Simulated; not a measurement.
input.yaml

```yaml
crystal:
  lattice:
    - [5.4889516193, -2.4491759047, 0.0]
    - [5.4889516193, 2.4491759047, 0.0]
    - [0.0, 0.0, 9.3155286441]
  atoms:
    - { symbol: Br, position: [0.8766682431, 0.1233317569, 0.1143950239] }
    - { symbol: Br, position: [0.6233317569, 0.3766682431, 0.6143950239] }
    - { symbol: Br, position: [0.1233317569, 0.8766682431, 0.8856049761] }
    - { symbol: Br, position: [0.3766682431, 0.6233317569, 0.3856049761] }
hamiltonian:
  xc: revpbe
  pseudopotentials:
    kind: paw
    paw:
      Br: "pseudopotentials/Br.paw"
basis:
  ecutwfc: 420
  fft_grid_basis: typed
kpoints:
  mp_grid: { grid: [7, 7, 4], shift: [0, 0, 0] }
magnetization:
  spin_polarized: false
scf:
  occupations: { method: fermi_dirac, width: 0.05 }
output:
  stress: true
```

Terminal output

```
Engine: dft, x86_64-unknown-linux-gnu
Pseudopotentials: kind: paw
Pseudopotential: Br, paw, valence charge 7, recommended cutoff 420 eV (normal) 
Functional definition: revPBE
  parameter kappa = 1.245
  parameter beta = 0.06672455060314922
  exchange = pbe_x(kappa = kappa, mu = beta*pi^2/3)
  correlation = pbe_c(beta = beta)
Crystal: 4 atoms, lattice volume = 250.465 Å³
Basis set: ecut = 420 eV, 4897 PW (Γ)
Bands: 18, of which v1, the nominal top of the filled ones, is band 14 counted from 1 (13 counted from 0)
Symmetry: 8 space group operations
Space group: Cmce (ITA 64), of the structure as read, at distance tolerance 6.3e-5 Å
k-points: 48 of 196
Non-local potential: Br, projectors of the file, l = 0: 2, l = 1: 2, l = 2: 2
PAW form: soft (Blöchl's): semilocal exchange-correlation on the pseudo side does not see the compensation charge
PAW frozen core: Br, regenerated for the run's functional, and the local potential with it (the file was generated under x = pbe(κ = 0.804, μ = 0.2195149727645171), c = pbe(β = 0.06672455060314922))
PAW one-centre angular grid: Br, 110 points (default); XC on 64 Gauss nodes
Initial density: superposition of atomic densities (neutral atoms: chi_scale 0, normalization atom), corrected by the library's trained network
Initial wavefunctions: pseudopotential atomic-orbital guess
Functional: x = revpbe(κ = 1.245, μ = 0.2195149727645171), c = pbe(β = 0.06672455060314922)
SCF iter   1: F=—  HF=-11150.728532 eV  |F-HF|=—  |Δ(HF+E_count)|=         —  Δρ=1.22e-3  dr2=3.33e-3  ethr=1.77e-3  ⟨swp⟩=6.9  Hψ=5228  notcnv=0
SCF iter   2: F=—  HF=-11150.729921 eV  |F-HF|=—  |Δ(HF+E_count)|=   1.39e-3  Δρ=6.50e-4  dr2=9.44e-4  ethr=1.19e-5  ⟨swp⟩=2.2  Hψ=2109  notcnv=0
SCF iter   3: F=—  HF=-11150.730417 eV  |F-HF|=—  |Δ(HF+E_count)|=   4.96e-4  Δρ=1.20e-4  dr2=4.64e-5  ethr=3.37e-6  ⟨swp⟩=2.0  Hψ=1535  notcnv=0
SCF iter   4: F=—  HF=-11150.730431 eV  |F-HF|=—  |Δ(HF+E_count)|=   1.34e-5  Δρ=3.33e-5  dr2=3.56e-6  ethr=1.66e-7  ⟨swp⟩=2.8  Hψ=1610  notcnv=0
SCF iter   5: F=—  HF=-11150.730427 eV  |F-HF|=—  |Δ(HF+E_count)|=   3.23e-6  Δρ=9.49e-6  dr2=3.17e-7  ethr=1.27e-8  ⟨swp⟩=2.0  Hψ=1346  notcnv=0
SCF iter   6: F=-11150.730427 eV  HF=-11150.730427 eV  |F-HF|=2.05e-8  |Δ(HF+E_count)|=   6.94e-7  Δρ=3.01e-6  dr2=2.10e-8  ethr=3.57e-10  ⟨swp⟩=5.3  Hψ=3764  notcnv=0
SCF 1 converged in 6 iterations: F = -11150.730427 eV  dr2 = 2.10e-8
SCF converged after 6 iterations
Free energy (F): -11150.730427 eV
Harris-Foulkes:  -11150.730427 eV  (|F-HF|=2.05e-8)
Internal energy: -11150.730426 eV  (E = F + TS)
E sigma→0 (E₀):  -11150.730426 eV
Entropy (-TS):   -0.000001 eV (-0.000 meV/atom)
Fermi energy:    -1.785319 eV
--- Per-component energies (eV) ---
  E_band       = -211.258570
  E_kinetic    = 522.167837
  E_local      = -1490.206783  (includes V_loc(G=0)·N_el)
  E_nonlocal   = 278.127881
  E_hartree    = 464.005146
  E_xc         = -1051.405043
  E_vxc        = -402.487916  (∫ρ·V_xc dr)
  E_paw        = -9003.747491  (= ΣΔE_a)
  E_vpaw       = -46.869056  (= ΣTr[D̂ρ^β])
  E_aug_tail   = 0.000000  (compensation charges beyond the density's cutoff)
  E_ewald      = -869.501390
  E_core_change = -0.170584  (= ΣΔE_core)
  E_smearing   = -0.000001  (= −TS)
  E_closure    = -0.000000  (closes the sum)
  Σ components = -11150.730427   (vs F -11150.730427, Δ=0.00e0)
--- Stress (GPa, compression-positive) ---
        0.008009       0.000000       0.000000
        0.000000      -0.996627       0.000000
        0.000000       0.000000      -2.568742
  P = ⅓ Tr σ = -1.1858 GPa (-11.858 kbar)
```

The revPBE equation of state behind this (4 atoms in its input) took 11 s of wall time on one thread (processor not recorded). The program was a development build.
